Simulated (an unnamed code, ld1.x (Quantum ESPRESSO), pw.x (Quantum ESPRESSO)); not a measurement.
Equation-of-state test of one PAW potential (niobium)

* Element: niobium
* Generator: ld1.x (Quantum ESPRESSO) 7.5
* Type: PAW
* Functional: LDA (PW92)
* Relativity: scalar-relativistic
* Frozen core: [Ar] 3d10
* Valence charge: 13
* Reference configuration: 4s2 4p6 4d4 5s1 5p0
* Partial waves: 4s (bound): rcut 1.70, rcutus 2.20 bohr; 5s (bound): rcut 1.70, rcutus 2.20 bohr; 4p (bound): rcut 1.75, rcutus 1.90 bohr; 5p (bound, empty): rcut 1.75, rcutus 1.90 bohr; 4d (bound): rcut 1.40, rcutus 1.50 bohr; 4d channel at 2.65 Ry: rcut 1.40, rcutus 1.50 bohr
* Local potential: all-electron potential smoothed inside 2.05 bohr (lloc = -2)
* Core correction: Bessel-smoothed model core, default radius (core density twice the valence density)
* Augmentation charge: PSQ, inside the norm-conserving radii

Crystal test: sc Nb in pw.x 7.5, no spin, 12³ k-points, Fermi–Dirac smearing 0.01 Ry, cutoffs 70/560 Ry. The reference is all-electron LAPW (unnamed code) with the same functional, mesh and smearing; V0 and B0 come from Birch–Murnaghan fits to the pressures at five volumes. Errors are pseudo minus all-electron; Δ is the rms difference of the E(V) curves that follow from these fits, minima aligned, over ±6 % about the mean V0. Mesh and smearing are coarse, so the numbers serve the comparison and aren't converged zero-temperature values; the lattice is a test structure that the element need not adopt.

| V (Å³/atom) | P all-electron (GPa) | P pseudo (GPa) |
| --- | --- | --- |
| 17.827 | 10.33 | 12.05 |
| 18.296 | 5.63 | 7.15 |
| 18.765 | 1.48 | 2.81 |
| 19.234 | -2.19 | -1.02 |
| 19.703 | -5.44 | -4.41 |

All-electron: a0 = 2.666 Å (V0 = 18.95 Å³/atom), B0 = 150.3 GPa.

Pseudopotential: mean pressure error (GPa): +1.35; a0 (Å): 2.673; a0 error (%): +0.27; B0 error (%): +1.0; Δ (meV/atom): 5.2.

Question: At the middle volume, how do free energy and pressure move when the wave cutoff is lowered (ecutrho held at 560 Ry)?

Answer:

```
cutoff (Ry)  shift of F (meV/atom)  shift of P (GPa)
         32                 +361.7            -13.11
         42                  +36.0             -1.88
         56                   +6.3             +0.05
```

Input at the middle volume:

```
&control
  calculation='scf', prefix='x', pseudo_dir='./', outdir='./tmp', tstress=.true., disk_io='none'
/
&system
  ibrav=0, nat=1, ntyp=1, ecutwfc=70, ecutrho=560, nbnd=14,
  occupations='smearing', smearing='fd', degauss=0.01
/
&electrons
  conv_thr=1e-09, mixing_beta=0.4, electron_maxstep=70
/
ATOMIC_SPECIES
Nb 1.0 Nb.UPF
CELL_PARAMETERS angstrom
  2.65735467 0.00000000 0.00000000
  0.00000000 2.65735467 0.00000000
  0.00000000 0.00000000 2.65735467
ATOMIC_POSITIONS crystal
Nb 0.0000 0.0000 0.0000
K_POINTS automatic
12 12 12 0 0 0
```

```bash
pw.x < Nb.scf.in > Nb.scf.out
```

Lines of the output:

```
Message from routine setup:
     using ibrav=0 with symmetry is DISCOURAGED, use correct ibrav instead
     lattice parameter (alat)  =       5.0217  a.u.
     unit-cell volume          =     126.6325 (a.u.)^3
     number of electrons       =        13.00
     number of Kohn-Sham states=           14
     kinetic-energy cutoff     =      70.0000  Ry
     charge density cutoff     =     560.0000  Ry
     scf convergence threshold =      1.0E-09
     Exchange-correlation= SLA  PW   NOGX NOGC
     number of k points=    84  Fermi-Dirac smearing, width (Ry)=  0.0100
     iteration #  1     ecut=    70.00 Ry     beta= 0.40
     total energy              =    -326.01498497 Ry
     estimated scf accuracy    <       0.05952383 Ry
     iteration #  2     ecut=    70.00 Ry     beta= 0.40
     total energy              =    -326.01775239 Ry
     estimated scf accuracy    <       0.00710442 Ry
     iteration #  3     ecut=    70.00 Ry     beta= 0.40
     total energy              =    -326.01868643 Ry
     estimated scf accuracy    <       0.00056379 Ry
     iteration #  4     ecut=    70.00 Ry     beta= 0.40
     total energy              =    -326.01879898 Ry
     estimated scf accuracy    <       0.00005101 Ry
     iteration #  5     ecut=    70.00 Ry     beta= 0.40
     total energy              =    -326.01880906 Ry
     estimated scf accuracy    <       0.00001877 Ry
     iteration #  6     ecut=    70.00 Ry     beta= 0.40
     total energy              =    -326.01881126 Ry
     estimated scf accuracy    <       0.00000095 Ry
     iteration #  7     ecut=    70.00 Ry     beta= 0.40
     total energy              =    -326.01881155 Ry
     estimated scf accuracy    <       0.00000087 Ry
     iteration #  8     ecut=    70.00 Ry     beta= 0.40
     total energy              =    -326.01881187 Ry
     estimated scf accuracy    <       0.00000133 Ry
     iteration #  9     ecut=    70.00 Ry     beta= 0.40
     total energy              =    -326.01881192 Ry
     estimated scf accuracy    <       0.00000007 Ry
     iteration # 10     ecut=    70.00 Ry     beta= 0.40
     total energy              =    -326.01881193 Ry
     estimated scf accuracy    <       0.00000002 Ry
     iteration # 11     ecut=    70.00 Ry     beta= 0.40
     total energy              =    -326.01881193 Ry
     estimated scf accuracy    <       0.00000004 Ry
     iteration # 12     ecut=    70.00 Ry     beta= 0.40
     total energy              =    -326.01881193 Ry
     estimated scf accuracy    <       0.00000008 Ry
     iteration # 13     ecut=    70.00 Ry     beta= 0.40
     total energy              =    -326.01881193 Ry
     estimated scf accuracy    <          3.8E-09 Ry
     iteration # 14     ecut=    70.00 Ry     beta= 0.40
     total energy              =    -326.01881193 Ry
     estimated scf accuracy    <          1.3E-09 Ry
     iteration # 15     ecut=    70.00 Ry     beta= 0.40
     the Fermi energy is    16.8525 ev
!    total energy              =    -326.01881193 Ry
     estimated scf accuracy    <          1.6E-11 Ry
     smearing contrib. (-TS)   =      -0.00440720 Ry
     The total energy is F=E-TS. E is the sum of the following terms:
     one-electron contribution =     -18.23867805 Ry
     hartree contribution      =      17.73385675 Ry
     xc contribution           =     -71.16474602 Ry
     ewald contribution        =     -95.48676661 Ry
     one-center paw contrib.   =    -158.85807081 Ry
     convergence has been achieved in  15 iterations
          total   stress  (Ry/bohr**3)                   (kbar)     P=       28.08
     Message from routine punch:
     Nothing written, as per user request (disk_io='none')
```

The run at the middle volume (84 k-points, 15 iterations) took about 32 s on one core of a shared host (Neoverse-V1, 32 threads, 126 GiB, load 17).
